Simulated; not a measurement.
**Electric field gradients in Si₃Mo₅ at a changed volume**

The cell is a COD entry, relaxed with PBE at fixed cell and then changed (volume scaled by 0.98, ions relaxed).

Space group I4/mcm (No. 140); a = 9.5554, c = 4.8671 Å.

```csv
site,Wyckoff,site symmetry,x,y,z
Si1,4a,422,0.0000,0.0000,0.2500
Si3,8h,m.2m,0.6675,0.1675,0.5000
Mo7,4b,-42m,0.5000,0.0000,0.7500
Mo9,16k,m..,0.0766,0.2239,0.0000
```

One atom of each set is listed; the run and its k-mesh use a cell of 16 atoms with edges of 7.18, 7.18, 7.18 Å.

Method: Kohn–Sham DFT, PBE, plane waves and PAW, scalar-relativistic, 420 eV cutoff, Γ-centred 8×8×8 k-points, Fermi–Dirac smearing 0.05 eV.

C_Q = eQV_zz/h, which is 24.18 MHz for Q = 1 b and V_zz = 10²¹ V/m²; η = (V_xx − V_yy)/V_zz.

⁹⁵Mo: I = 5/2, Q = -22.00 mb. Quadrupole moments are those of Pyykkö's year-2017 table.

| site | atoms | first shell | V_xx, V_yy, V_zz (10²¹ V/m²) | η | C_Q (MHz) |
| --- | --- | --- | --- | --- | --- |
| Si1 | 2 | 2 Si at 2.43 Å, 8 Mo at 2.57 Å | -1.71, -1.71, 3.43 | 0.00 | – |
| Si3 | 4 | 10 Mo at 2.50–2.78 Å | -1.33, -2.74, 4.07 | 0.34 | – |
| Mo7 | 2 | 10 Mo at 2.43–3.00 Å, 4 Si at 2.57 Å | -1.19, -1.19, 2.38 | 0.00 | -1.27 |
| Mo9 | 8 | 6 Si at 2.50–2.78 Å, 9 Mo at 2.70–3.20 Å | -0.51, -4.07, 4.59 | 0.78 | -2.44 |

An axis of threefold or higher order runs through Si1 and Mo7, so V_zz lies along it and η is zero.

Si has no stable isotope with a ground-state quadrupole moment in the table, so no C_Q is given.

With no gap above 0.1 eV, as in a metal, the gradients can converge slowly in k. Without spin–orbit coupling (the program notes it for Mo) the gradients can shift by some per cent, and by up to a factor of two, as the program warns. At this changed cell the PBE pressure is 10 GPa.

The relaxation (2 steps) took 31 s of wall time (1.9 min of CPU time) and 1.6 GiB at its peak, on 4 threads of Intel Xeon Platinum 8375C CPU @ 2.90GHz (Ice Lake) (x86_64; 16 cores open to the job, memory cap 8.0 GiB, no GPU), a shared host with a load of 0.3 a core.
